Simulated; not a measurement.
Calculated with an electronic-structure code: Rb2PbCl6, settings compared

Launch command:

```bash
dft run input.yaml --threads 1 --pin off --max-ram 2560MiB --backend cpu --events-out ev --progress --plain --runs-dir out
```

input.yaml:

```yaml
crystal:
  lattice:
    - [0.0, 5.143991, 5.143991]
    - [5.143991, 0.0, 5.143991]
    - [5.143991, 5.143991, 0.0]
  atoms:
    - { symbol: Rb, position: [0.25, 0.25, 0.25] }
    - { symbol: Rb, position: [0.75, 0.75, 0.75] }
    - { symbol: Pb, position: [0.0, 0.0, 0.0] }
    - { symbol: Cl, position: [0.76, 0.24, 0.24] }
    - { symbol: Cl, position: [0.24, 0.76, 0.24] }
    - { symbol: Cl, position: [0.24, 0.76, 0.76] }
    - { symbol: Cl, position: [0.76, 0.24, 0.76] }
    - { symbol: Cl, position: [0.24, 0.24, 0.76] }
    - { symbol: Cl, position: [0.76, 0.76, 0.24] }
  symmetry: { tolerance: 0.0003 }
kpoints:
  mp_grid: { grid: [3, 3, 3], shift: [0, 0, 0] }
magnetization:
  spin_polarized: false
scf:
  occupations: { method: fermi_dirac }
hamiltonian:
  pseudopotentials: { kind: paw }
  xc: pbe
basis:
  ecutwfc: 420
output:
  forces: true
  stress: true
  eigenvalues: true
  write_density: true
  write_potential: true
  elf: true
  volumetric_format: npy
```

Origin of the cell: a known structure type with other elements, at an estimated volume, so it need not be a known compound.

The smearing width isn't typed, so it takes its default of 0.1 eV.

Output of this run (shortened):

```
Pseudopotentials: kind: paw
Pseudopotential: Rb, paw, valence charge 9, recommended cutoff 420 eV (normal), Rb.paw
Pseudopotential: Pb, paw, valence charge 14, recommended cutoff 420 eV (normal), Pb.paw
Pseudopotential: Cl, paw, valence charge 7, recommended cutoff 420 eV (normal), Cl.paw
Functional definition: PBE
  exchange = pbe_x(kappa = kappa, mu = beta*pi^2/3)
  correlation = pbe_c(beta = beta)
Crystal: 9 atoms, lattice volume = 272.227 Å³
Basis set: ecut = 420 eV, 5209 PW (Γ), exchange–correlation on 100×100×100 points (8 copies of the dense FFT grid, shifted against one another)
Bands: 46, of which v1, the nominal top of the filled ones, is band 37 counted from 1 (36 counted from 0)
Symmetry: 48 space group operations
Space group: Fm-3m (ITA 225), of the structure as read, at distance tolerance 1.9e-3 Å
[… 7 lines left out …]
Initial density: superposition of atomic densities (neutral atoms: chi_scale 0, normalization atom), corrected by the library's trained network
Functional: x = pbe(κ = 0.804, μ = 0.219515), c = pbe(β = 0.066725)
SCF iter   1: F=—  HF=-24929.582465 eV  Δρ=4.16e-4  dr2=6.05e-4  defer=3
SCF iter   2: F=—  HF=-24929.582216 eV  Δρ=1.95e-4  dr2=5.07e-5  defer=4
SCF iter   3: F=—  HF=-24929.582016 eV  Δρ=1.06e-4  dr2=1.26e-5  defer=4
SCF iter   4: F=—  HF=-24929.582034 eV  Δρ=1.24e-5  dr2=4.38e-7  defer=4
SCF iter   5: F=-24929.582034 eV  HF=-24929.582034 eV  Δρ=4.38e-6  dr2=8.88e-8  defer=4
SCF iter   6: F=-24929.582034 eV  HF=-24929.582034 eV  Δρ=6.81e-7  dr2=1.89e-9
SCF 1 converged in 6 iterations: F = -24929.582034 eV  dr2 = 1.89e-9
SCF converged after 6 iterations
Free energy (F): -24929.582034 eV
Harris-Foulkes:  -24929.582034 eV  (|F-HF|=1.03e-9)
Internal energy: -24929.581972 eV  (E = F + TS)
E sigma→0 (E₀):  -24929.582003 eV
Entropy (-TS):   -0.000062 eV (-0.007 meV/atom)
Fermi energy:    3.026931 eV
--- Per-component energies (eV) ---
  E_band       = -417.515632
  E_kinetic    = 1647.802435
  E_local      = -4478.459623  (includes V_loc(G=0)·N_el)
  E_nonlocal   = 872.223138
  E_hartree    = 1542.475824
  E_xc         = -1123.215707
  E_vxc        = -1137.097156  (∫ρ·V_xc dr)
  E_paw        = -19608.256144  (= ΣΔE_a)
  E_vpaw       = -406.936862  (= ΣTr[D̂ρ^β])
  E_aug_tail   = 0.000598  (compensation charges beyond the density's cutoff)
  E_ewald      = -3782.152492
  E_smearing   = -0.000062  (= −TS)
  Σ components = -24929.582034   (vs F -24929.582034, Δ=0.00e0)
--- Forces (eV/Å), atoms counted from 1 ---
  atom   1  Rb     0.000000     0.000000     0.000000
  atom   2  Rb     0.000000     0.000000     0.000000
  atom   3  Pb    -0.000000     0.000000    -0.000000
  atom   4  Cl     0.976647     0.000000     0.000000
  atom   5  Cl    -0.000000     0.976647    -0.000000
  atom   6  Cl    -0.976647    -0.000000     0.000000
  atom   7  Cl     0.000000    -0.976647    -0.000000
  atom   8  Cl    -0.000000     0.000000     0.976647
  atom   9  Cl     0.000000    -0.000000    -0.976647
  max |Σ_I F_I| component: 4.44e-16 eV/Å
--- Stress (GPa, compression-positive) ---
        3.396379       0.000000      -0.000000
        0.000000       3.396379      -0.000000
        0.000000       0.000000       3.396379
  P = ⅓ Tr σ = 3.3964 GPa (33.964 kbar)
```

The same input was run again with these changes:

1. `scf.occupations.method` fermi_dirac → tetrahedron_uncorrected; `total_charge` default → 1; `crystal.symmetry` { tolerance: 0.0003 } → { detect: false }
2. `scf.lower_state_search` default → standard; `hamiltonian.dispersion` default → d3bjatm
3. `basis.xc_grid` default → 2
4. `scf.n_extra_bands` default → 0; `scf.occupations` { method: fermi_dirac } → { method: fermi_dirac, width: 0.3 }; `scf.max_iter` default → 50

```
 run            end  SCF iterations  P (GPa)  max force component (eV/Å)  moment (μB)  ΔE(σ→0) (meV/atom)
base      converged               6     3.40                       0.977            –                   0
   1      converged              13        –                       0.961            –                   –
   2      converged               6     2.43                       0.980            –                   –
   3      converged               6     3.40                       0.977            –                0.00
   4  input refused               0        –                           –            –                   –
```

Energies are compared only where functional, datasets, charge and starting cell are the same.

Caveats of the base run: no spin-orbit coupling, though heavy elements are present.

Run 1: charged cell with a uniform background, whose pressure depends on convention; no moments, though an odd count or open d shells may carry them; the k mesh is coarse if the cell is a metal.

The base run took 4.8 s on 1 thread of Intel(R) Xeon(R) Platinum 8375C CPU @ 2.90GHz (Ice Lake) (shared host), peak memory 0.53 GiB, from the program's own first density.
